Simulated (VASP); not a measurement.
# Cs: relaxation of the cell

Cs, Im-3m (no. 229), 1 atom in the cell. AM05; PAW potentials Cs_sv_GW (PBE set).

What the run is for: choice of potentials; Relaxation passes: 2.

## Input

INCAR.step1:
```
  ALGO = Normal
  EDIFF = 1E-7
  EDIFFG = -0.005
  ENCUT = 500
  GGA = AM
  GGA_COMPAT = F
  IBRION = 2
  ISIF = 3
  ISMEAR = 1
  LASPH = T
  LCHARG = F
  LREAL = F
  LWAVE = F
  NELM = 120
  NELMIN = 4
  NSW = 60
  PREC = Accurate
  SIGMA = 0.1
```

INCAR.step3, as INCAR.step1 but for:
```
- EDIFFG = -0.005
- IBRION = 2
- ISIF = 3
- NELMIN = 4
- NSW = 60
+ ISIF = 2
```

KPOINTS:
```
k-points
0
Gamma
  8 8 8
```

POSCAR.step1:
```
Cs
1.0
   -3.1284650614      3.1284650614      3.1284650614
    3.1284650614     -3.1284650614      3.1284650614
    3.1284650614      3.1284650614     -3.1284650614
Cs
1
Direct
    0.0000000000      0.0000000000      0.0000000000
```

Commands (each step's output is kept before the next begins):
```
cat potpaw_PBE.64/Cs_sv_GW/POTCAR > POTCAR
cp INCAR.step1 INCAR
cp POSCAR.step1 POSCAR
mpirun -np 1 vasp_std > vasp.out
cp CONTCAR POSCAR
mpirun -np 1 vasp_std > vasp.out
cp CONTCAR POSCAR
cp INCAR.step3 INCAR
mpirun -np 1 vasp_std > vasp.out
```

## Result

- Volume (A^3): 117.899
- Pressure left (GPa): 0.00
- Ionic steps: 5
- SCF steps in all: 62

Ionic steps, the passes one after another, each with its plane waves set up anew:

| Step | Energy (eV) | Volume (A^3/atom) | Pressure (GPa) | SCF steps |
|---|---|---|---|---|
| 1 | -2.46728 | 122.4768 | -0.07 | 13 |
| 2 | -2.46761 | 121.5917 | -0.06 | 6 |
| 3 | -2.46819 | 118.9619 | -0.02 | 13 |
| 4 | -2.46825 | 117.8988 | -0.00 | 6 |
| 5 | -2.46817 | 117.8988 | 0.00 | 12 |

The volume after each pass is 117.8988, 117.8988 A^3/atom.

VASP 6.6.1 took 163 s on 1 core (AMD EPYC 9R45 (Zen 5)), a shared host.
